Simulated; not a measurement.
A surface is cut from this relaxed crystal of LuPt3:

```
Lu Pt
1.0
     4.08330    0.00000    0.00000
     0.00000    4.08330    0.00000
     0.00000    0.00000    4.08330
Lu Pt
1 3
Direct
  0.00000 0.00000 0.00000
  0.00000 0.50000 0.50000
  0.50000 0.50000 0.00000
  0.50000 0.00000 0.50000
```

Miller indices refer to the conventional cell of Pm-3m (No. 221), a = 4.083 Å, b = 4.083 Å, c = 4.083 Å, α = 90.00°, β = 90.00°, γ = 90.00°.

The (100) slab of 6 planes, 10.2 Å thick with 15 Å of vacuum as cut; outer planes LuPt (top) and Pt (bottom).

Theory: DFT PBE, scalar-relativistic, plane waves, PAW. Plane waves to 420 eV, a k mesh through Γ of 9×9×1 on the computed 12-atom cell and Gaussian smearing (0.10 eV); no spin polarisation. A dipole correction removes the field between periodic images along c.

With the atoms at the bulk's places:

| Item | Value |
| --- | --- |
| Surface energy (mean of both faces) | 1.96 J/m² |
| Work function | 4.35 eV (top), 5.31 eV (bottom) |
| Dipole of the slab along +c, per cell | 0.0880 e·Å |

Problem. What changes when all atoms relax?

Solution. The energy falls by 0.043 J/m² a face, and the largest move is 0.11 Å.

```
Surface energy (mean of both faces)   : 1.92 J/m²
Work function                         : 4.12 eV (top), 5.29 eV (bottom)
Dipole of the slab along +c, per cell : 0.11 e·Å
```

```tsv
plane (bottom to top)	atoms	spacing to next, bulk (Å)	relaxed (Å)	change (%)	rumpling (Å)
1	Pt2	2.042	1.949	-4.6	0.000
2	LuPt	2.042	2.050	+0.4	0.031
3	Pt2	2.042	2.041	0.0	0.000
4	LuPt	2.042	2.048	+0.3	0.007
5	Pt2	2.042	2.008	-1.6	0.000
6	LuPt				0.142
```

Slabs this thin can still miss converged surface energies by a few hundredths of a J/m² and work functions by about a tenth of an eV. Other terminations of this plane can be more stable.

Spin-orbit coupling is left out, which matters for the bands of heavy elements. The AuCu3 structure is a prototype's; whether LuPt3 takes it wasn't checked.

γ = (E_slab − N·E_bulk)/2A = 3.989 eV / (2 × 16.67 Å²) = 119.6 meV/Å² = 1.92 J/m², with N = 12 atoms. The top plane, flat in the bulk, buckles with Lu 0.14 Å above Pt. The faces differ by 1.17 eV because the slab carries a dipole: a dipole layer of p per area A shifts the vacuum level by e·p/(ε0·A) = 180.95 V·Å × 0.1076 e·Å / 16.67 Å² = 1.17 eV.

The two faces differ mainly because Lu is far more electropositive than Pt. Lu gives up charge to Pt, and where it lies in the outermost plane, the positive side of the resulting surface dipole points towards the vacuum and lowers the work function. The Pt face lacks this outer layer of electropositive atoms and keeps a higher value. Relaxation strengthens the contrast: as Lu comes to stand above Pt, the work function of the LuPt face drops from 4.35 to 4.12 eV, while that of the Pt face hardly changes.

The buckling probably reflects the larger size of Lu, which is no longer held in the plane by neighbours above. The spacing changes are concentrated at the two surfaces, with the strongest contraction, -4.6 %, beneath the Pt face, as expected when undercoordinated metal atoms strengthen their remaining bonds to the layer below. Because the surface energy is an average over two chemically different faces, it doesn't show which of them costs less to create.

Wall times, where recorded: PBE cell relaxation (4 atoms), 27 s; PBE single point (2 runs, 4 to 12 atoms), 4.4 to 63 s each; PBE relaxation (12 atoms), 5.8 min. They ran on 4 threads of Arm Neoverse N1. Launch command: `dft run input.yaml --threads 4 --pin off --max-ram 10240MiB --backend cpu --events-out ev --progress --plain --runs-dir out`. This isn't a like-for-like benchmark. The hosts were shared, and the program was a development build.
